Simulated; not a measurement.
**Pressure against volume in TmMg**

The cell was reached from a generator's guess, though it ends in a space group that the part of the Crystallography Open Database at hand lists for this formula.

These are results of DFT PBE, scalar-relativistic, plane waves, PAW, and for the lanthanide a 4f-in-core norm-conserving potential, not measurements. Plane waves to 690 eV, a 12×12×12 mesh through Γ for the 2-atom cell and 0.10 eV Gaussian smearing; no spin polarisation.

Space group Pm-3m (No. 221). a = 3.737 Å, b = 3.737 Å, c = 3.737 Å, α = 90.00°, β = 90.00°, γ = 90.00°
```json
{"atom": "Tm", "site": "1b", "symmetry": "m-3m", "x": "0.5000", "y": "0.5000", "z": "0.5000"}
{"atom": "Mg", "site": "1a", "symmetry": "m-3m", "x": "0.0000", "y": "0.0000", "z": "0.0000"}
```

The cell was set to several volumes, with shape and atoms relaxed at each where symmetry leaves them free. Pressure is positive in compression, and energies count from the lowest row. No row has a gap on its mesh.

| row | V (Å³/atom) | P (GPa) | ΔE (meV/atom) |
| --- | --- | --- | --- |
| 1 | 22.955 | 7.04 | 62.7 |
| 2 | 23.737 | 4.91 | 33.5 |
| 3 | 24.520 | ? | ? |
| 4 | 25.302 | 1.42 | 3.3 |
| 5 | 26.085 | 0.00 | 0.0 |
| 6 | 26.867 | -1.24 | 3.1 |
| 7 | 27.650 | -2.32 | 11.9 |
| 8 | 28.693 | -3.55 | 31.2 |

Question: Find B = −V·ΔP/ΔV from rows 4 and 6 and from rows 1 and 2, and from the two its slope B′ and its value B0 at zero pressure.

Answer: Rows 4 and 6 give −(25.302 + 26.867)/2 × (-1.24 − (1.42))/(26.867 − 25.302) = 44.3 GPa at a mean pressure of 0.09 GPa. Rows 1 and 2 give −(22.955 + 23.737)/2 × (4.91 − (7.04))/(23.737 − 22.955) = 63.6 GPa at a mean pressure of 5.97 GPa. So B′ = (63.6 − 44.3)/(5.97 − (0.09)) = 3.28 and B0 = 44.3 − 3.28 × (0.09) = 44.0 GPa. A third-order Birch–Murnaghan fit to all the energies gives B0 = 44.2 GPa and B′ = 3.6.

Question: Estimate the pressure and energy of row 3.

Answer: From row 5, V0 = 26.085 × (1 + (0.00)/44.0) = 26.085 Å³/atom. Murnaghan's form P = (B0/B′)·[(V0/V)^B′ − 1] gives (44.0/3.28) × [(26.085/24.520)^3.28 − 1] = 3.02 GPa; the computed pressure is 3.04 GPa, so the estimate is off by -0.02 GPa. The work of compression from row 4, with the mean of the two pressures, gives ΔE = 3.3 + (3.02 + 1.42)/2 × (25.302 − 24.520)/160.2 × 1000 = 14.1 meV/atom (1 eV/Å³ = 160.2 GPa); the computed value is 14.1 meV/atom.

All volumes keep the k mesh of the relaxed cell. A later test with randomly moved atoms came back to the same energy, though modes that don't fit the test's cell weren't probed.

The lanthanide is trivalent by construction, without f bands, f moments or other valences.

Wall time of the runs with 2 atoms in the input, where recorded: PBE single point (7 runs), 4.5 to 8.9 s each; PBE cell relaxation (2 runs), 8.1 to 17 s each. They ran on one thread of Arm Neoverse V2. Launch command: `dft run input.yaml --threads 1 --pin off --max-ram 2816MiB --backend cpu --events-out ev --progress --plain --runs-dir out`. The times give a sense of scale, and aren't a controlled comparison. The hosts were shared with other jobs. The program was a development build.
